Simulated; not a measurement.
The calculation used DFT PBE, scalar-relativistic, plane waves, PAW. All cells share a 420 eV cutoff and Γ-centred k meshes spaced at most about 0.3 Å⁻¹ (about 0.25 or finer for metals, 2π included). Spin is collinear.

Each guess is relaxed in cell and atoms at zero pressure, on a coarse mesh first where it starts far from rest and then on a converged one. The steps can't lower the symmetry of the start, but it can rise. Energies are static (0 K, no zero-point motion).

Two unrelaxed guesses for NaEuC4:

Guess 1. (collinear spin from parallel moments)

```
CELL_PARAMETERS angstrom
3.66306 0.00000 0.00000
0.00000 3.66306 0.00000
0.00000 0.00000 6.16932
ATOMIC_POSITIONS crystal
Na 0.50000 0.50000 0.50000
Eu 0.00000 0.00000 0.00000
C 0.00000 0.00000 0.60384
C 0.50000 0.50000 0.10520
C 0.50000 0.50000 0.89480
C 0.00000 0.00000 0.39616
```

Guess 2. (collinear spin from parallel moments)

```
CELL_PARAMETERS angstrom
0.00000 3.58366 3.58366
3.58366 0.00000 3.58366
3.58366 3.58366 0.00000
ATOMIC_POSITIONS crystal
Na 0.00000 0.00000 0.00000
Eu 0.75000 0.75000 0.75000
C 0.37534 0.37534 0.87397
C 0.87397 0.37534 0.37534
C 0.37534 0.87397 0.37534
C 0.37534 0.37534 0.37534
```

Question: Where do they end, and which end is lower?

Answer: Guess 1 ends lower, by 0.52 eV/atom. Guess 1: P4/mmm at 13.8 Å³/atom → P4/mmm at 16.5 Å³/atom; Guess 2: F-43m at 15.3 Å³/atom → F-43m at 12.4 Å³/atom. Counting C atoms around Eu and Na (those within 1.25 times the shortest such distance or 1.15 times the sum of covalent radii; a plus sign parts nearer from farther groups; the shortest distance is added where it is long for a bond), the end of guess 1 has Na 2+8, Eu 2+8 and the end of guess 2 has Na 12 from 2.9 Å, Eu 12. The end of guess 1 holds C–C pairs (shortest 1.26 Å); the end of guess 2 holds C–C units of three or more atoms (shortest 1.56 Å). End of guess 1. Conventional cell: a = 3.958 Å, c = 6.313 Å. Around Na lie 2 C at 2.52 Å and 8 C at 2.87 Å; around Eu lie 2 C at 2.53 Å and 8 C at 2.87 Å; C on its first site is surrounded by 1 C at 1.26 Å, 1 Eu at 2.53 Å and 4 Na at 2.87 Å; 1 more site not described. End of guess 2. Conventional cell: a = 6.677 Å. Na has 4 Eu at 2.89 Å and 12 C at 2.89 Å; around Eu lie 12 C at 2.73 Å and 4 Na at 2.89 Å; around C lie 3 C at 1.56 Å, 3 Eu at 2.73 Å and 3 Na at 2.89 Å.

Ends held by symmetry can be saddle points. Even the lowest of the cells shown lies +0.53 eV/atom against the elements. The 4f shell of Eu is treated without a Hubbard U, which places its levels poorly. Another magnetic order may lie lower. Some types were kept out of the candidates beforehand, so the set may lack a known form.
